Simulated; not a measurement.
Level of theory: DFT PBE, scalar-relativistic, plane waves, PAW. The final run on the 5-atom cell used 420 eV, a Γ-centred 12×12×6 mesh, 0.10 eV smearing and no spin polarisation.

Formation energies are uncorrected and refer to the elements' standard structures at the same level (O₂ as a molecule).

**Question.** Give a relaxed trial structure of a trigonal metal made of Ga, O and Zn, with a formation energy near −0.89 eV/atom and a density near 4.9 g/cm³, in a cell of 5 atoms.

**Answer.** Zn₂GaO₂, space group P-3m1 (No. 164). Around Zn lie 3 O at 1.93 Å, 1 O at 2.40 Å, 3 Zn at 3.07 Å, 6 Zn at 3.34 Å and 3 Ga at 3.46 Å; Ga has 6 Ga at 3.34 Å, 6 O at 3.46 Å and 6 Zn at 3.46 Å; O has 3 Zn at 1.93 Å, 1 Zn at 2.40 Å, 3 O at 3.08 Å, 6 O at 3.34 Å and 3 Ga at 3.46 Å.

```
Zn Ga O
1.0
     3.33519    0.00000    0.00000
    -1.66760    2.88836    0.00000
     0.00000    0.00000    8.15408
Zn Ga O
2 1 2
Direct
  0.66667 0.33333 0.64699
  0.33333 0.66667 0.35301
  0.00000 0.00000 0.00000
  0.33333 0.66667 0.64757
  0.66667 0.33333 0.35243
```

The volume per atom is 15.7 Å³, the density is 4.9 g/cm³ and the energy over the elements is −0.89 eV/atom. The gap on the 12×12×6 mesh of the 5-atom cell is 0 eV (a metal).

The structure comes from a generated guess, relaxed at this level; another structure or a mixture of phases may lie lower. The answer needn't be unique; the calculation gave this one.

No dispersion correction is applied, so the spacing and binding between layers, chains or molecules are poorly described. An odd number of electrons in the primitive cell allows no gap without spin; a larger cell or a magnetic state could open one. A structure relaxed within its symmetry needn't be a true minimum.

Wall-clock times with 5 atoms in the input, where recorded: PBE single point (3 runs), 2.8 to 12 s each; PBE cell relaxation (2 runs), 57 s to 1.8 min each. They ran on one thread of Arm Neoverse V1. Launch command: `dft run input.yaml --threads 1 --pin off --max-ram 2560MiB --backend cpu --events-out ev --progress --plain --runs-dir out`. The times give a sense of scale, and aren't a controlled comparison. The hosts were shared with other jobs. The program was a development build.
